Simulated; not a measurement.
The calculation used DFT PBE, scalar-relativistic, plane waves, PAW. Settings: cutoff 420 eV, Γ-centred meshes spaced at most about 0.3 Å⁻¹ (2π included), Gaussian smearing. No spin polarisation.

All energies are static (0 K, no zero-point motion).

Problem. Order these relaxed structures of Al2GaN3 by energy, lowest first, with the energy over the lowest of them.
A.

```
CELL_PARAMETERS angstrom
5.46853 0.00000 0.00000
-2.73426 4.73588 0.00000
0.00000 0.00000 5.10316
ATOMIC_POSITIONS crystal
Al 0.66880 0.00000 0.99726
Al 0.33120 0.33120 0.99726
Al 0.00000 0.66880 0.99726
Al 0.00000 0.00000 0.49864
Ga 0.66667 0.33333 0.49852
Ga 0.33333 0.66667 0.49852
N 0.67553 0.00000 0.37155
N 0.32447 0.32447 0.37155
N 0.00000 0.67553 0.37155
N 0.00000 0.00000 0.87386
N 0.66667 0.33333 0.88702
N 0.33333 0.66667 0.88702
```

B.

```
CELL_PARAMETERS angstrom
-1.46345 1.46345 6.21867
1.46345 -1.46345 6.21867
1.46345 1.46345 -6.21867
ATOMIC_POSITIONS crystal
Al 0.66772 0.66772 0.00000
Al 0.33228 0.33228 0.00000
Ga 0.00000 0.00000 0.00000
N 0.83039 0.83039 0.00000
N 0.50000 0.50000 0.00000
N 0.16961 0.16961 0.00000
```

Solution. A (0 meV/atom), B (297 meV/atom). Forms: A P31m; B I4/mmm. Counting N atoms around Al and Ga (those within 1.25 times the shortest such distance or 1.15 times the sum of covalent radii): A has Al 4, Ga 4; B has Al 6, Ga 6. Both come from invented guesses. Shaken at random and relaxed again, B came back.

Cells without such a test can be saddle points. Some types were kept out of the candidates beforehand, so the set may lack a known form.
